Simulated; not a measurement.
## AgPt3 on several prototypes: a ranking of structure types by relaxed energy, step by step

With the program, Python API.

Run as a notebook:

**Cell 1**
```python
import warnings

import dft as az
import numpy as np


def cu3au(a_site, b_site, a):
    return (
        az.Lattice.cubic(a)
        .space_group(221)
        .atom(a_site, [0, 0, 0])
        .atom(b_site, [0, 0.5, 0.5])
    )
```

**Cell 2**
```python
def fe3al(a_site, b_site, a):
    return (
        az.Lattice.fcc(a)
        .space_group(225)
        .atom(a_site, [0, 0, 0])
        .atom(b_site, [0.5, 0.5, 0.5])
        .atom(b_site, [0.25, 0.25, 0.25])
        .primitive()
    )
```

**Cell 3**
```python
def reo3(first, second, a):
    return (
        az.Lattice.cubic(a)
        .space_group(221)
        .atom(first, [0, 0, 0])
        .atom(second, [0.5, 0, 0])
    )
```

**Cell 4**
```python
def run_phase(name, crystal, relax=True):
    calc = crystal.calculation()
    calc = calc.functional("pbesol")
    calc = calc.mixing("anderson", beta=0.7)
    calc = calc.eigensolver("davidson").scf(tolerance=1e-05)
    calc = calc.basis(520)
    calc = calc.kpoints(spacing=0.39)
    calc = calc.occupations("gaussian", width=0.05)
    calc = calc.stress()
    calc = calc.band_table()
    if relax:
        calc = calc.relax(force_tolerance=0.03, cell=True)
    return calc.run()
```

**Cell 5**
```python
def bulk_modulus(name, outcome, step=0.015):
    # B = -V dP/dV from the pressures of two uniformly scaled cells, atoms held at their fractions
    pressure = []
    for factor in (1 - step, 1.0, 1 + step):
        cell = az.Crystal(lattice=az.Lattice.of(outcome.lattice.cell_ang * factor ** (1 / 3)))
        for site in outcome.report["lattice"]["sites"]:
            cell = cell.atom(site["symbol"], site["position_frac"])
        pressure.append(np.trace(run_phase(name, cell, relax=False).report["stress_gpa"]) / 3)
    slope, bend = (pressure[0] - pressure[2]) / (2 * step), abs(pressure[0] + pressure[2] - 2 * pressure[1])
    # a jump of mesh or basis between the cells shows as a kink: no modulus then
    return float(slope) if bend < 12 * step**2 * abs(slope) + 0.15 and abs(pressure[1]) < 1.5 else float("nan")
```

**Cell 6**
```python
def relaxed_twice(name, crystal):
    # the second pass draws mesh and plane waves anew for the relaxed cell
    first = run_phase(name, crystal)
    again = az.Crystal(lattice=az.Lattice.of(first.lattice.cell_ang))
    for site in first.report["lattice"]["sites"]:
        again = again.atom(site["symbol"], site["position_frac"])
    return run_phase(name, again)
```

**Cell 7**
```python
def volume_per_atom(outcome):
    return abs(np.linalg.det(outcome.lattice.cell_ang)) / len(outcome.lattice.sites)


def pressure_gpa(outcome):
    return float(np.trace(outcome.report["stress_gpa"]) / 3)
```

**Cell 8**
```python
# starting lattice constants are rough guesses; the relaxation finds the rest
warnings.simplefilter("ignore", az.DeckWarning)
```

**Cell 9**
```python
phases = {}
phases["Cu3Au"] = cu3au("Ag", "Pt", 3.9)
phases["Fe3Al"] = fe3al("Ag", "Pt", 6.19)
phases["ReO3"] = reo3("Ag", "Pt", 4.26)
```

**Cell 10**
```python
done = {}
for name, crystal in phases.items():
    try:
        done[name] = relaxed_twice(name, crystal)
    except az.NonConvergedError as error:
        print(name, "did not converge:", str(error)[:120])
```

**Cell 11**
```python
energy = {name: o.report["energy_sigma0_ev"] / len(o.lattice.sites) for name, o in done.items()}
lowest = min(energy.values())
rows = [(name, len(o.lattice.sites), 1000 * (energy[name] - lowest), volume_per_atom(o), pressure_gpa(o), bulk_modulus(name, o)) for name, o in done.items()]
rows.sort(key=lambda row: row[2])
print("     phase       atoms  dE (meV/atom)  V (A^3/atom)     P (GPa)     B (GPa)")
for row in rows:
    print(f"{str(row[0]):>10}  {row[1]:10d}  {row[2]:13.1f}  {row[3]:12.3f}  {row[4]:10.2f}  {row[5]:10.0f}")
print("order:", " < ".join(row[0] for row in rows))
```
Output:
```text
     phase       atoms  dE (meV/atom)  V (A^3/atom)     P (GPa)     B (GPa)
     Cu3Au           4            0.0        15.329       -0.02         233
     Fe3Al           4           91.8        15.438        0.01         234
      ReO3           4         2324.7        28.977        0.01          72
order: Cu3Au < Fe3Al < ReO3
```

What to keep in mind:
- These settings explore the input space; cutoff and mesh may be short of convergence.
- The program warned that this SCF threshold is loose for forces or stresses.
- Pressure is positive in compression.
- The meshes are coarse for the metals among these phases, whose energies can be off by up to 40 meV an atom.
- Spin-orbit coupling, which matters for elements this heavy, is left out.
- The cells are built on prototypes, so most aren't the phase found in nature. Rows bear the name of their start, and a relaxation keeps or raises the symmetry. Differences under about 40 meV an atom lie within the error of mesh and functional.
- The script silences the warnings on its input, which a real study should read.
- Wall time of the script: 95 s on 1 thread of Arm Neoverse V2, on a shared host, peak memory 0.5 GiB.
